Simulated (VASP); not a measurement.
InP: single point with PBE

**Experimental background.**

A printed reference work, data compilation reports, for a bulk crystal of InP at 1.6 K: band gap 1.4236 eV (direct).

Crystal: InP.

```
CELL_PARAMETERS angstrom
0.00000 2.97939 2.97939
2.97939 0.00000 2.97939
2.97939 2.97939 0.00000
ATOMIC_POSITIONS crystal
In 0.00000 0.00000 0.00000
P 0.25000 0.25000 0.25000
```

```yaml
Program: VASP 6.6.1
Task: single point
Functional: PBE
Potentials_or_basis: VASP PAW PBE potentials, release 64 (In_d, P)
Cutoff: 500 eV
k_mesh: 6 × 6 × 6
Occupations: gaussian, width 0.05 eV
Spin: no spin polarisation
```

- Pressure: 0.0 GPa
- Band gap on the k mesh: 0.44 eV

Levels at points of the mesh, in eV from the valence-band top:
| k point | band 7 | band 8 | band 9 | band 10 | band 11 | band 12 |
| --- | --- | --- | --- | --- | --- | --- |
| (0.00, 0.00, 0.00) | 0.00 | 0.00 | 0.00 | 0.44 | 4.08 | 4.08 |
| (0.50, 0.00, 0.00) | -5.48 | -0.90 | -0.90 | 1.38 | 4.80 | 4.80 |
| (0.50, 0.50, 0.00) | -5.54 | -2.16 | -2.16 | 1.84 | 2.26 | 8.91 |

Wall time 19 s on 1 thread of Intel Xeon 8481C, with other jobs on the host, peak memory 0.17 GiB.

Measured gap of InP: 1.4236 eV (direct; 1.6 K; a printed reference work, data compilation). This calculation gives 0.44 eV (-0.99 eV). Spin-orbit coupling on In is left out. The value is that of PBE, without temperature or zero-point motion. Semilocal functionals fall short of measured gaps as a rule.

Caveat: semilocal functionals underestimate gaps, and a narrow one can read as zero; spin-orbit coupling is left out, which moves the levels of the heavy elements.
